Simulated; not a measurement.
A crystal relaxed with r2SCAN in a plane-wave code has space group Pm (No. 6) and a = 5.062 Å, b = 3.781 Å, c = 6.660 Å, β = 90.0°.

| atom | site | x | y | z |
| --- | --- | --- | --- | --- |
| Xx | 1a | 0.0119 | 0.0000 | 0.3423 |
| Y | 1b | 0.0420 | 0.5000 | 0.8343 |
| Y | 1b | 0.5431 | 0.5000 | 0.1752 |
| Y | 1a | 0.5413 | 0.0000 | 0.6520 |
| N | 1a | 0.6313 | 0.0000 | 0.3306 |
| N | 1b | 0.5757 | 0.5000 | 0.8338 |
| N | 1b | 0.0794 | 0.5000 | 0.1894 |
| N | 1a | 0.0751 | 0.0000 | 0.6425 |

The r2SCAN gap is direct at Γ: 1.52 eV. The HSE06 gap is direct at Γ: 2.17 eV. With PBE the gap is 1.19 eV and direct, at Γ. Meshes: r2SCAN 6×8×4, HSE06 4×4×2, PBE 6×8×4.

Question: Which element is Xx?
A. In
B. Ga
C. Tl
D. Al

Answer: B. Xx is Ga: Y3GaN4, ordered on the wurtzite lattice (Pm) with 8 atoms a cell. Ga is surrounded by 4 N at 1.93–2.17 Å; Y is surrounded by 5 N at 2.29–2.70 Å; Y is surrounded by 5 N at 2.20–2.72 Å; Y is surrounded by 5 N at 2.19–2.70 Å; N is surrounded by 1 Ga at 1.93 Å and 3 Y at 2.19–2.20 Å; N is surrounded by 5 Y at 2.25–2.70 Å; N is surrounded by 2 Ga at 2.17 Å and 3 Y at 2.35–2.72 Å; N is surrounded by 1 Ga at 2.02 Å and 4 Y at 2.29–2.70 Å.

(Calculated; spin-unpolarised; the phase may be known or hypothetical.)

The meshes of the hybrids are coarse, so their gaps aren't converged to the digits shown.

Time and hardware: 6 timed runs behind this (inputs of 8 atoms) took 21 s to 1.8 min of wall time each (median 79 s), on 4 threads of Arm Neoverse V1. Of these: PBE band structure, 21 s; r2SCAN single point, 28 s; r2SCAN relaxation, 75 s; PBE relaxation, 82 s; HSE06 single point, 1.8 min. The times give a sense of scale, and aren't a controlled comparison. The hosts were shared, so the times are rough. The program was a development build.
